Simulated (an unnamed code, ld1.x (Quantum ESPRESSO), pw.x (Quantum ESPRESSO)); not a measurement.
## What a changed setting does to a pw.x run (bcc Mn)

Potential: norm-conserving Troullier–Martins (Kleinman–Bylander form), ld1.x (Quantum ESPRESSO) 7.5, PBEsol; core [Ar], reference 3d5 4s2 4p0; waves: 4s (bound): rc 2.05 bohr; 4p (bound, empty): rc 3.75 bohr; 3d (bound): rc 1.65 bohr; local part: all-electron potential smoothed inside 1.40 bohr (lloc = -2); core correction: none.

The reference run (k-mesh 17³, cutoffs 170/680 Ry, Fermi–Dirac 0.01 Ry, mixing_beta 0.4, conv_thr 1e-9, no spin) gives 3.20 GPa at 10.408 Å³/atom, where all-electron LAPW gives 0.50 GPa. This run, with its own iteration cap, changes k-mesh points per axis to 1, a wrong or extreme entry chosen on purpose.

```
&control
  calculation='scf', prefix='x', pseudo_dir='./', outdir='./tmp', tstress=.true., disk_io='none'
/
&system
  ibrav=0, nat=1, ntyp=1, ecutwfc=170, ecutrho=680, nbnd=11,
  occupations='smearing', smearing='fd', degauss=0.01
/
&electrons
  conv_thr=1e-09, mixing_beta=0.4, electron_maxstep=70
/
ATOMIC_SPECIES
Mn 1.0 Mn.UPF
CELL_PARAMETERS angstrom
  -1.37542136 1.37542136 1.37542136
  1.37542136 -1.37542136 1.37542136
  1.37542136 1.37542136 -1.37542136
ATOMIC_POSITIONS crystal
Mn 0.0000 0.0000 0.0000
K_POINTS automatic
1 1 1 0 0 0
```

```bash
pw.x < Mn.scf.in > Mn.scf.out
```

Task: How does the run end?

Result: It converges in 7 iterations; the free energy moves by -9.18 eV/atom and the pressure by +0.29 GPa. The result is not a property of the crystal.

```
Message from routine setup:
     using ibrav=0 with symmetry is DISCOURAGED, use correct ibrav instead
     lattice parameter (alat)  =       4.5019  a.u.
     unit-cell volume          =      70.2367 (a.u.)^3
     number of electrons       =         7.00
     number of Kohn-Sham states=           11
     kinetic-energy cutoff     =     170.0000  Ry
     charge density cutoff     =     680.0000  Ry
     scf convergence threshold =      1.0E-09
     Exchange-correlation= PBESOL
     number of k points=     1  Fermi-Dirac smearing, width (Ry)=  0.0100
     iteration #  1     ecut=   170.00 Ry     beta= 0.40
     total energy              =     -29.85011478 Ry
     estimated scf accuracy    <       0.17242779 Ry
     iteration #  2     ecut=   170.00 Ry     beta= 0.40
     total energy              =     -29.93441579 Ry
     estimated scf accuracy    <       0.05777900 Ry
     iteration #  3     ecut=   170.00 Ry     beta= 0.40
     total energy              =     -29.93817585 Ry
     estimated scf accuracy    <       0.00307100 Ry
     iteration #  4     ecut=   170.00 Ry     beta= 0.40
     negative rho (up, down):  5.460E-06 0.000E+00
     total energy              =     -29.93831697 Ry
     estimated scf accuracy    <       0.00048053 Ry
     iteration #  5     ecut=   170.00 Ry     beta= 0.40
     negative rho (up, down):  2.606E-06 0.000E+00
     total energy              =     -29.93837160 Ry
     estimated scf accuracy    <       0.00000065 Ry
     iteration #  6     ecut=   170.00 Ry     beta= 0.40
     negative rho (up, down):  9.361E-08 0.000E+00
     total energy              =     -29.93837126 Ry
     estimated scf accuracy    <       0.00000159 Ry
     iteration #  7     ecut=   170.00 Ry     beta= 0.40
     the Fermi energy is    13.6588 ev
!    total energy              =     -29.93837149 Ry
     estimated scf accuracy    <          5.3E-10 Ry
     smearing contrib. (-TS)   =      -0.02703367 Ry
     The total energy is F=E-TS. E is the sum of the following terms:
     one-electron contribution =       7.79149070 Ry
     hartree contribution      =       3.56859663 Ry
     xc contribution           =      -6.96769333 Ry
     ewald contribution        =     -34.30373181 Ry
     convergence has been achieved in   7 iterations
          total   stress  (Ry/bohr**3)                   (kbar)     P=       34.93
     Message from routine punch:
     Nothing written, as per user request (disk_io='none')
```

The run took about 0.8 s on one core of a shared host (Neoverse-V1, 32 threads, 247 GiB, load 16).
